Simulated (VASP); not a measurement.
# BaS: optical spectrum of independent particles, by functional and spin-orbit coupling

BaS, Fm-3m (no. 225), 2 atoms in the cell.

| Functional | Spin-orbit coupling | ε at zero frequency, electronic | Refractive index at 1064 nm | Direct gap on the mesh (eV) | Time (s) |
|---|---|---|---|---|---|
| PBE | no | 5.31 | 2.36 | 2.24 | 7.1 |
| LDA | no | 5.64 | 2.44 | 2.04 | 5.7 |
| PBEsol | no | 5.51 | 2.41 | 2.12 | 6.0 |
| r2SCAN | no | 4.74 | 2.21 | 2.60 | 36 |
| AM05 | no | 5.37 | 2.37 | 2.22 | 6.7 |
| PBE | yes | 5.32 | 2.36 | 2.15 | 23 |

Limits: The 8×8×8 mesh is coarse for a spectrum: peaks stand apart that a denser mesh merges; rows 1, 2, 3, 4, 5: spin-orbit coupling is left out, which can matter with atoms this heavy; the pull between electron and hole is left out; the onset follows the functional's gap, which semilocal functionals usually make too small.

## Input of the first row

INCAR:
```
SYSTEM = BaS
PREC = Accurate ; ENCUT = 300
ISMEAR = 0 ; SIGMA = 0.02
EDIFF = 1E-7 ; LASPH = .TRUE.
KPAR = 4 ; LWAVE = .TRUE.
LCHARG = .FALSE. ; LOPTICS = .TRUE.
ALGO = Normal ; NBANDS = 24
NEDOS = 2000 ; CSHIFT = 0.1
GGA = PE
```

KPOINTS:
```
k-points
0
Gamma
  8 8 8
```

POSCAR:
```
BaS
1.0
    0.0000000000      3.1937500000      3.1937500000
    3.1937500000      0.0000000000      3.1937500000
    3.1937500000      3.1937500000      0.0000000000
Ba S
1 1
Direct
    0.0000000000      0.0000000000      0.0000000000
    0.5000000000      0.5000000000      0.5000000000
```

Commands:
```
cat potpaw_PBE.64/Ba_sv/POTCAR potpaw_PBE.64/S/POTCAR > POTCAR
mpirun -np 4 vasp_std > vasp.out
```

Changes of the last row against the first:
```
- NBANDS = 24
+ NBANDS = 48
+ LSORBIT = True
+ MAGMOM = 6*0
+ GGA_COMPAT = False
- mpirun -np 4 vasp_std > vasp.out
+ mpirun -np 4 vasp_ncl > vasp.out
```

VASP 6.6.1 took 7.1 s on 4 cores (Intel Xeon 6975P-C (Granite Rapids)), a shared host.
